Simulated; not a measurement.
Below is a relaxed structure of MgZn₃Se₃S. The cell was found from a proposed guess, not taken from experiment.

Method: DFT PBE, scalar-relativistic, plane waves, PAW. Cutoff 420 eV, Γ-centred mesh, Gaussian smearing, no spin polarisation.

```
CELL_PARAMETERS angstrom
4.03897 0.00000 0.00000
0.00000 4.05293 0.00000
0.00000 0.00000 11.46087
ATOMIC_POSITIONS crystal
Mg 0.00000 0.00000 0.98948
Zn 0.50000 0.50000 0.25246
Zn 0.50000 0.50000 0.75337
Zn 0.00000 0.00000 0.50311
Se 0.00000 0.50000 0.37845
Se 0.50000 0.00000 0.62873
Se 0.50000 0.00000 0.12793
S 0.00000 0.50000 0.86646
```

Energies over the elements count from the elements' standard structures at the same level, with no fitted energy shifts.

Question: What space group does it have?

Answer: Pmm2 (No. 25). Conventional cell: a = 4.039 Å, b = 4.053 Å, c = 11.461 Å. Mg has 2 S at 2.47 Å and 2 Se at 2.57 Å; Zn on its first site has 4 Se at 2.48 Å; around Se on its first site lie 4 Zn at 2.48 Å; S has 2 Zn at 2.40 Å and 2 Mg at 2.47 Å; 4 more sites not described.

Question: What is its formation energy per atom?

Answer: −0.874 eV/atom. A negative formation energy is needed for stability but isn't enough: competing phases decide.

Question: Is it a metal?

Answer: No, the gap on the 8×8×4 mesh is 1.51 eV.

The last run used an 8×8×4 mesh (in the run's order of axes) for its 8-atom cell and Gaussian smearing of 0.02 eV. Kohn–Sham gaps at this level usually fall short of measured ones. The reference forms of S and Se are held partly by dispersion forces, which this level lacks. A later test with randomly moved atoms came back to the same energy, though modes that don't fit the test's cell weren't probed.

Of two of the runs behind this (PBE cell relaxation; inputs of 8 atoms), the shorter took 26 s of wall time and the longer 5.7 min, on one thread of Intel Xeon at 2.7 GHz. Launch command: `dft run input.yaml --threads 1 --pin off --max-ram 2560MiB --backend cpu --events-out ev --progress --plain --runs-dir out`. The hosts were shared, and the program was a development build.
